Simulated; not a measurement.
# Cu started on a Ba site in cubic perovskite BaTiO3, 40 atoms, charge −1

All numbers come from an electronic-structure code (PAW, plane waves, no spin–orbit coupling) at the single k point (¼, ¼, ¼) without its symmetry partners. The atoms were relaxed with PBEsol in a fixed cell; other functionals are single points on those atoms unless said otherwise. The valence top and gap of the host come from its small cell on a dense mesh, with the band extrema sought between the mesh points, lined up by the mean potential, PBEsol gap 1.81 eV, HSE06 gap 3.27 eV. The charge correction uses an assumed dielectric constant of 300.

Cell: a = 7.940 Å, b = 7.940 Å, c = 7.940 Å, α = 90.00°, β = 90.00°, γ = 90.00°.

Nearest atoms after relaxation, from the placed atom (for vacancies from the middle of the vacant sites): O at 2.07 Å, O at 2.08 Å, O at 2.11 Å, O at 2.43 Å, Ti at 2.88 Å, Ti at 2.92 Å, O at 2.94 Å, Ti at 2.94 Å.

Chemical potentials μ are those of reference phases of the elements at zero temperature by the same functional (the usual solids, diamond for C, grey Sn, and the molecules H2, N2, O2, F2, Cl2, Br2 and S8).

| functional | E(defect) − E(host) − Σ nμ + q·E_VBM (eV) | monopole (eV) | alignment (eV) | formation energy at E_F = VBM (eV) | moment (μB) | wall time, shared host |
| --- | --- | --- | --- | --- | --- | --- |
| PBEsol | 7.92 | 0.01 | 0.44 | 8.37 | 0 (no spin) | 64 s on NVIDIA H100 (relaxation) |
| HSE06 | 8.32 | 0.01 | 0.45 | 8.78 | 0 (no spin) | 50 s on NVIDIA H100 |

(1) How does the monopole term follow by hand for this cubic cell?

HSE06 one-electron levels near the gap (the ten most localised at most), from the host's valence top, not corrected for the charge's images:

```
level (eV)  spin  filling  atoms sharing it  element of the atom with most weight
     -0.28  both     2.00              13.9                                spread
     -0.22  both     2.00              12.5                                spread
      0.42  both     2.00               1.5                                    Cu
      0.54  both     2.00               1.4                                    Cu
      0.58  both     2.00               1.4                                    Cu
      0.79  both     2.00               1.5                                    Cu
      1.47  both     2.00               2.1                                    Cu
```

All elements are taken at their own reference at once; growth conditions shift these energies, within the limits that competing phases set.

The ideal cubic host may itself distort, and that gain is in these energies.

The runs had no spin; a d shell or close levels can favour a state with a moment.

One k point and a cell of this size can leave errors of several tenths of an eV in such numbers.

Results:

(1) q²·α·e²/(4πε₀)/(2εL) with the Madelung constant α = 2.837 and e²/4πε₀ = 14.40 eV·Å: 1 × 2.837 × 14.40 / (2 × 300 × 7.940) = 0.01 eV.

The five filled, Cu-centred levels in the HSE06 gap point to a d¹⁰ Cu(I) ion, the oxidation state expected when Cu replaces Ba²⁺ in a defect of charge −1. Cu(I) is far too small for the cage that holds Ba, so it moves off centre towards part of the oxygen shell, with three short contacts of 2.07 to 2.11 Å and a clearly weaker one at 2.43 Å. The d levels lie above the O 2p valence band, and the highest, at 1.47 eV, is near mid-gap. It is probably pushed up by antibonding overlap with the closest oxygens. Being filled, it could offer a place for a hole, formally giving Cu(II), but its position is not a charge-transition level. The large formation energy reflects the cost of taking strongly electropositive Ba out of its oxide and returning it to the metal, which the few Cu–O bonds cannot repay. Whether Cu would rather replace Ti remains open.
